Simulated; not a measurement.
The calculation used DFT PBE, scalar-relativistic, plane waves, PAW. Settings: cutoff 420 eV, Γ-centred meshes spaced at most about 0.3 Å⁻¹, and about 0.25 Å⁻¹ or finer for metals (2π included), Gaussian smearing. No spin polarisation.

Each guess is relaxed in cell and atoms at zero pressure, on a coarse mesh first where it starts far from rest and then on a converged one. The steps can't lower the symmetry of the start, but it can rise. Energies are static (0 K, no zero-point motion).

Two unrelaxed guesses for GaGeO4:

A.

Space group Cmmm (No. 65). a = 6.807 Å, b = 6.895 Å, c = 3.199 Å, α = 90.00°, β = 90.00°, γ = 90.00°
| atom | site | symmetry | x | y | z |
| --- | --- | --- | --- | --- | --- |
| Ga | 2a | mmm | 0.0000 | 0.0000 | 0.0000 |
| Ge | 2c | mmm | 0.5000 | 0.0000 | 0.5000 |
| O | 4h | 2mm | 0.1984 | 0.0000 | 0.5000 |
| O | 4i | m2m | 0.5000 | 0.8024 | 0.0000 |

B.

Space group P4/mmm (No. 123). a = 3.356 Å, b = 3.356 Å, c = 5.820 Å, α = 90.00°, β = 90.00°, γ = 90.00°
```tsv
atom	site	symmetry	x	y	z
Ga	1a	4/mmm	0.0000	0.0000	0.0000
Ge	1d	4/mmm	0.5000	0.5000	0.5000
O	2g	4mm	0.0000	0.0000	0.7186
O	2f	mmm.	0.5000	0.0000	0.0000
```

Task: Do they relax into the same structure? If not, which is lower?

Result: No. A ends lower, by 1.09 eV/atom. A: Cmmm at 12.5 Å³/atom → Cmmm at 10.3 Å³/atom; B: P4/mmm at 10.9 Å³/atom → P4/mmm at 15.0 Å³/atom. Counting O atoms around Ga and Ge (those within 1.25 times the shortest such distance or 1.15 times the sum of covalent radii, 1.27 where that leaves under three; the shortest distance is added where it exceeds 1.18 times the sum of covalent radii), the end of A has Ga 6, Ge 6 and the end of B has Ga 4, Ge 8 from 2.6 Å. The end of B holds O–O pairs (shortest 1.50 Å, as in peroxide); in the end of A the shortest O–O distance is 2.47 Å. End of A. Conventional cell: a = 6.357 Å, b = 6.563 Å, c = 2.956 Å. Ga is surrounded by 6 O at 1.96–2.04 Å; Ge is surrounded by 6 O at 1.89–1.93 Å; around O on a site of symmetry 2mm lie 1 Ge at 1.89 Å and 2 Ga at 1.96 Å; 1 more site not described. End of B. Conventional cell: a = 3.567 Å, c = 7.052 Å. Ga is surrounded by 4 O at 1.78 Å; around Ge lie 8 O at 2.63 Å (long against covalent radii, as for large ions); around O on a site of symmetry 4mm lie 1 O at 1.50 Å and 4 Ge at 2.63 Å; 1 more site not described.

Ends held by symmetry can be saddle points. No dispersion correction is applied, so the spacing and binding between layers, chains or molecules are poorly described (P4/mmm), and this can change margins and order among such cells. In Cmmm, P4/mmm an odd number of electrons in the primitive cell allows no gap without spin; a larger cell or a magnetic state could open one. A magnetic state wasn't ruled out in cells without spin, among them Cmmm, P4/mmm.
